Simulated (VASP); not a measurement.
# BeS: G0W0 on PBE, by k mesh and long-wave term of the screening

BeS, F-43m (no. 216), 2 atoms in the cell. PBE, GW; PAW potentials S_GW, Be_GW (PBE set).

| k mesh | Long-wave term of the screening | Quasiparticle gap on the mesh (eV) | Gap of the starting point on the mesh (eV) | Quasiparticle gap at the zone centre (eV) | Starting gap at the zone centre (eV) | Correction of the gap between the band edges on the mesh (eV) | Time (s) |
|---|---|---|---|---|---|---|---|
| 3 × 3 × 3 | perturbation theory (k.p) | 5.08 | 3.80 | 7.22 | 5.61 | 1.28 | 4.7 |
| 3 × 3 × 3 | finite differences along k (LPEAD) | 5.35 | 3.80 | 7.48 | 5.61 | 1.55 | 4.6 |
| 4 × 4 × 4 | perturbation theory (k.p) | 4.33 | 3.10 | 7.27 | 5.65 | 1.23 | 7.7 |
| 4 × 4 × 4 | finite differences along k (LPEAD) | 4.44 | 3.10 | 7.38 | 5.65 | 1.34 | 8.1 |
| 6 × 6 × 6 | perturbation theory (k.p) | 4.37 | 3.11 | 7.29 | 5.66 | 1.26 | 25 |
| 6 × 6 × 6 | finite differences along k (LPEAD) | 4.39 | 3.11 | 7.31 | 5.66 | 1.27 | 22 |

Limits: rows 1, 2: the gaps are those between levels on the mesh, so a band edge that lies off it isn't seen; an odd mesh misses the points of the zone boundary, where band edges often lie; rows 3, 4, 5, 6: the gaps are those between levels on the mesh, so a band edge that lies off it isn't seen.

## Input of the first row

INCAR.step1:
```
SYSTEM = BeS
PREC = Accurate
ENCUT = 300
ISMEAR = 0
SIGMA = 0.05
LASPH = .TRUE.
LREAL = .FALSE.
GGA = PE
ALGO = Normal
EDIFF = 1E-8
NELM = 150
LWAVE = .TRUE.
LCHARG = .FALSE.
KPAR = 4
```

INCAR.step2, as INCAR.step1 but for:
```
- ALGO = Normal
- NELM = 150
+ ALGO = Exact
+ NELM = 1
+ ISTART = 1
+ NBANDS = 80
+ LOPTICS = .TRUE.
```

INCAR.step3:
```
SYSTEM = BeS
PREC = Accurate
ENCUT = 300
ISMEAR = 0
SIGMA = 0.05
LASPH = .TRUE.
LREAL = .FALSE.
GGA = PE
ALGO = EVGW0
NBANDS = 80
NBANDSGW = 8
ENCUTGW = 130
NOMEGA = 50
PRECFOCK = Fast
ISTART = 1
LWAVE = .FALSE.
LCHARG = .FALSE.
NELMGW = 1
OMEGAMAX = 20
KPAR = 4
```

KPOINTS:
```
k-points
0
Gamma
  3 3 3
```

POSCAR:
```
BeS
1.0
    0.0000000000      2.4250000000      2.4250000000
    2.4250000000      0.0000000000      2.4250000000
    2.4250000000      2.4250000000      0.0000000000
S Be
1 1
Direct
    0.7500000000      0.7500000000      0.7500000000
    0.0000000000      0.0000000000      0.0000000000
```

Commands (each step's output is kept before the next begins):
```
cat potpaw_PBE.64/S_GW/POTCAR potpaw_PBE.64/Be_GW/POTCAR > POTCAR
cp INCAR.step1 INCAR
mpirun -np 4 vasp_std > vasp.out
cp INCAR.step2 INCAR
mpirun -np 4 vasp_std > vasp.out
cp INCAR.step3 INCAR
mpirun -np 4 vasp_std > vasp.out
```

Changes of the last row against the first:
```
(step 2)
+ LPEAD = True
(KPOINTS)
-  3 3 3
+  6 6 6
```

VASP 6.6.1 took 4.7 s on 4 cores (Intel Xeon 6975P-C (Granite Rapids)), a shared host.
